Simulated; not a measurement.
An ordered 8-atom cell of B4Sb3As on the zincblende lattice (I-42m): a band-structure calculation (PBE). The geometry is the r2SCAN minimum.

Input file:
```yaml
crystal:
  lattice:
    - [-2.5675534512, 2.5675534512, 5.1281903565]
    - [2.5675534512, -2.5675534512, 5.1281903565]
    - [2.5675534512, 2.5675534512, -5.1281903565]
  atoms:
    - { symbol: As, position: [0.0, 0.0, 0.0] }
    - { symbol: B, position: [0.6456946505, 0.6456946505, 0.5310836311] }
    - { symbol: Sb, position: [0.25, 0.75, 0.5] }
    - { symbol: B, position: [0.8853889806, 0.3543053495, 0.0] }
    - { symbol: Sb, position: [0.5, 0.5, 0.0] }
    - { symbol: B, position: [0.1146110194, 0.1146110194, 0.4689163689] }
    - { symbol: Sb, position: [0.75, 0.25, 0.5] }
    - { symbol: B, position: [0.3543053495, 0.8853889806, 0.0] }
kpoints:
  mp_grid: { grid: [8, 8, 8] }
  band_path:
    path:
      - [[0.0, 0.0, 0.0], [3.135043342731e-17, 1.189006947629e-17, 0.5], [0.25, 0.25, 0.25], [9.081232077042e-18, 0.5, 2.625826438366e-17], [0.0, 0.0, 0.0], [0.5, 0.5, -0.5], [0.3126687049846, 0.6873312950154, -0.3126687049846]]
      - [[-0.3126687049846, 0.3126687049846, 0.3126687049846], [0.0, 0.0, 0.0]]
      - [[3.135043342731e-17, 1.189006947629e-17, 0.5], [-0.1253374099692, 0.1253374099692, 0.5]]
      - [[0.5, 0.5, -0.1253374099692], [0.5, 0.5, -0.5]]
    npoints: 10
hamiltonian:
  xc: pbe
scf:
  occupations: { method: fermi_dirac, width: 0.02 }
  n_extra_bands: 6
output:
  forces: true
  stress: true
  eigenvalues: true
  write_density: true
  write_potential: true
  elf: true
  volumetric_format: npy
```

Command: `dft run input.yaml --threads 4 --pin off --max-ram 6451MiB --backend cpu --events-out ev --progress --plain --runs-dir out`.

Q: What wall time did it need on 4 threads of Intel(R) Xeon(R) Processor @ 2.50GHz (Skylake/Cascade Lake), with other jobs on the host, and how much host memory at the peak?

A: About 28 s, with a peak of 0.79 GiB.

The log, with set-up remarks and timings taken out:
```
Pseudopotential: As, paw, valence charge 15, recommended cutoff 420 eV (normal)
Pseudopotential: B, paw, valence charge 3, recommended cutoff 420 eV (normal)
Pseudopotential: Sb, paw, valence charge 15, recommended cutoff 420 eV (normal)
Functional definition: PBE
Crystal: 8 atoms, lattice volume = 135.227 Å³
Basis set: ecut = 420 eV, 2665 PW (Γ)
Bands: 42, of which v1, the nominal top of the filled ones, is band 36 counted from 1 (35 counted from 0)
Symmetry: 8 space group operations
Space group: I-42m (ITA 121)
k-points: 59 of 512 (time reversal used)
SCF iter   1: HF=-24930.905386 eV  Δρ=2.01e-3  dr2=8.43e-3
preconditioner: auto → Resta (q_TF=auto, 2.456 Å⁻¹)  ε∞=5.1  [insulator: Δε(μ)=0.804 eV  σ=0.020 eV  ℏωp=18.1 eV]
SCF iter   2: HF=-24930.902450 eV  Δρ=9.55e-4  dr2=1.45e-3
SCF iter   3: HF=-24930.902648 eV  Δρ=4.17e-4  dr2=3.19e-4
SCF iter   4: HF=-24930.902807 eV  Δρ=1.35e-4  dr2=3.28e-5
SCF iter   5: HF=-24930.902852 eV  Δρ=3.62e-5  dr2=2.55e-6
SCF iter   6: HF=-24930.902852 eV  Δρ=1.88e-5  dr2=4.88e-7
SCF iter   7: HF=-24930.902853 eV  Δρ=4.02e-6  dr2=1.75e-8
SCF 1 converged in 7 iterations: F = -24930.902853 eV  dr2 = 1.75e-8
SCF converged after 7 iterations
Free energy (F): -24930.902853 eV
Fermi energy:    11.082515 eV
--- Forces (eV/Å), atoms counted from 1 ---
  atom   1  As      0.00000      0.00000      0.00000
  atom   2  B     -0.00117    -0.00117      0.01371
  atom   3  Sb      0.00000      0.00000      0.00000
  atom   4  B       0.00117    -0.00117    -0.01371
  atom   5  Sb      0.00000      0.00000      0.00000
  atom   6  B       0.00117      0.00117      0.01371
  atom   7  Sb      0.00000      0.00000      0.00000
  atom   8  B     -0.00117      0.00117    -0.01371
--- Stress (GPa, compression-positive) ---
        1.513794       0.000000       0.000000
        0.000000       1.513794       0.000000
        0.000000       0.000000       1.479285
  P = ⅓ Tr σ = 1.5023 GPa (15.023 kbar)
```

Levels along the path, in eV from the valence top (v1 is the last filled band, c1 the first empty one):
```csv
point,distance (1/Å),v1,c1
Γ,0.00,0.00,0.84
·,0.43,-0.42,1.57
X,0.87,-1.32,1.56
·,1.02,-1.34,1.84
P,1.17,-1.36,2.17
·,1.48,-1.92,2.45
N,1.78,-1.63,2.63
·,2.13,-0.55,2.12
Γ,2.47,0.00,0.84
·,2.77,-1.02,0.85
M,3.08,-2.17,0.92
·,3.31,-1.83,0.87
S,3.54,-1.44,1.06
S₀,3.54,-1.44,1.06
·,3.84,-1.61,1.76
·,4.23,-0.09,0.93
Γ,4.30,0.00,0.84
X,4.30,-1.32,1.56
·,4.37,-1.34,1.60
·,4.48,-1.43,1.81
R,4.52,-1.48,1.91
G,4.52,-1.48,1.91
·,4.65,-1.66,2.16
·,4.97,-2.08,1.12
M,5.17,-2.17,0.92
```

Planar averages along the third cell vector, from rho_z.tsv and v_z.tsv (valence density with its augmentation; electrostatic potential energy of an electron, of which only differences have a meaning):
```
z (Å)  ρ (e/Å³)  v_es (eV)
 0.00     0.992       4.24
 0.28     0.878       4.50
 0.56     0.634       5.26
 0.84     0.422       6.36
 1.12     0.307       7.43
 1.40     0.265       8.04
 1.54     0.260       8.11
 1.82     0.276       7.69
 2.09     0.337       6.58
 2.37     0.470       5.15
 2.65     0.675       3.80
 2.93     0.868       2.92
 3.21     0.916       2.73
 3.49     0.782       3.28
 3.77     0.567       4.44
 4.05     0.393       5.89
 4.33     0.299       7.20
 4.61     0.263       7.99
 4.75     0.260       8.11
 5.03     0.279       7.81
 5.31     0.353       6.92
 5.59     0.517       5.79
 5.86     0.761       4.83
 6.14     0.961       4.30
```

With PBE the valence top lies at Γ and the conduction bottom at Γ–M (0.30 of the way from Γ), 0.81 eV higher; the smallest vertical gap, at Γ, is 0.84 eV. The gap is the least over the mesh and the extra points. The mean pressure is +1.50 GPa (compression positive), so PBE would enlarge the cell's volume.

Values at 0 K without nuclear motion; spin polarisation is off, and the phase may be a hypothetical one.

No spin-orbit coupling is included; it can move band edges with weight on the heavy atoms by tenths of an eV.
